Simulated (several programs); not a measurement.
**Many methods on one cell: ZnSnN2 (ordering on zincblende)**

ZnSnN2, ordered on the zincblende lattice (R3m) with 4 atoms a cell, relaxed with r2SCAN in the unnamed code, was computed with several methods. The symmetry is R3m (No. 160, trigonal); conventional cell a = 3.388 Å, c = 16.408 Å, 13.59 Å³ an atom. Zn is surrounded by 4 N at 2.03–2.11 Å; Sn is surrounded by 4 N at 2.01–2.11 Å; N is surrounded by 1 Sn at 2.01 Å and 3 Zn at 2.03 Å; N is surrounded by 1 Zn at 2.11 Å and 3 Sn at 2.11 Å. No spin polarisation and no zero-point or thermal motion; the cell was built from a prototype and may be hypothetical.

```
Zn Sn N
1.0
     1.69389    0.97797    5.46918
    -1.69389    0.97797    5.46918
     0.00000   -1.95594    5.46918
Zn Sn N
1 1 2
Cartesian
  1.6939 0.9780 5.5591
  0.0000 0.0000 8.1233
  0.0000 0.0000 6.1085
  0.0000 0.0000 14.3915
```

Gaps and times are for a single point on this cell; volume and bulk modulus come from each method's own relaxation or energy curve at fixed shape, which is too stiff where a cell has free coordinates or axes. Times are rough, from shared hosts (Arm Neoverse V1). A double dagger marks a value from a curve with shape and coordinates held. PM6 (MOPAC), PM7 (MOPAC), GFN1-xTB (tblite) treat a cluster of cells at its zone centre, which samples few k points: where these miss a band edge, the gap comes out too large for that reason alone. Gaps from k meshes are read at a limited set of points (mesh, symmetry points, PBE's band edges), so each method's own least gap may be somewhat smaller. xTB and the PM methods were fitted mostly to molecules, and can miss a solid's gap by electronvolts. Minimal bases can be far off for gaps. Times of the plane-wave ladder aren't listed, since it ran on unlike processors and cards. d marks a direct gap, i an indirect one (no mark: not told apart), a dash a value that wasn't computed or didn't pass its checks.

```tsv
method	kind	gap (eV)	own volume (Å³/atom)	bulk modulus (GPa)	atoms computed	processor time
PBEsol	semilocal	–	13.50	–	4	–
light PBE (260 eV and a coarse mesh)	light plane-wave	overlap 0.03	–	–	4	2.1 s
GFN1-xTB (tblite)	tight binding	0	13.53‡	75‡	cluster	–
PBE	semilocal	overlap 0.04	14.04	133‡	4	–
LDA	semilocal	overlap 0.05	13.10	–	4	–
r2SCAN	semilocal	overlap 0.02	13.59	153‡	4	–
PM7 (MOPAC)	semi-empirical	2.60	–	–	cluster	–
PBE/single zeta (GPAW)	small basis	overlap 0.04	–	–	4	–
PBE/SZV (CP2K)	small basis	overlap 0.07	14.67‡	118‡	4	–
PM6 (MOPAC)	semi-empirical	2.70	–	–	cluster	–
PBE/DZVP (CP2K)	small basis	overlap 0.01	14.35‡	120‡	4	–
PBE+SOC	semilocal	overlap 0.02	–	–	4	–
PBE0	hybrid	0.44 d	–	–	4	–
```

Volumes against r2SCAN's: PBEsol -0.7 %, PBE +3.3 %, LDA -3.6 %.

Runs without a result: GFN2-xTB (tblite) (single point).

With PBE and r2SCAN the bands overlap or touch, or nearly. Semilocal functionals can close a real gap, so this doesn't show a metal; small gaps of other methods may in turn close between the points read or with spin-orbit coupling, and the solid may be a semimetal.

Only the rows marked +SOC include spin-orbit coupling.
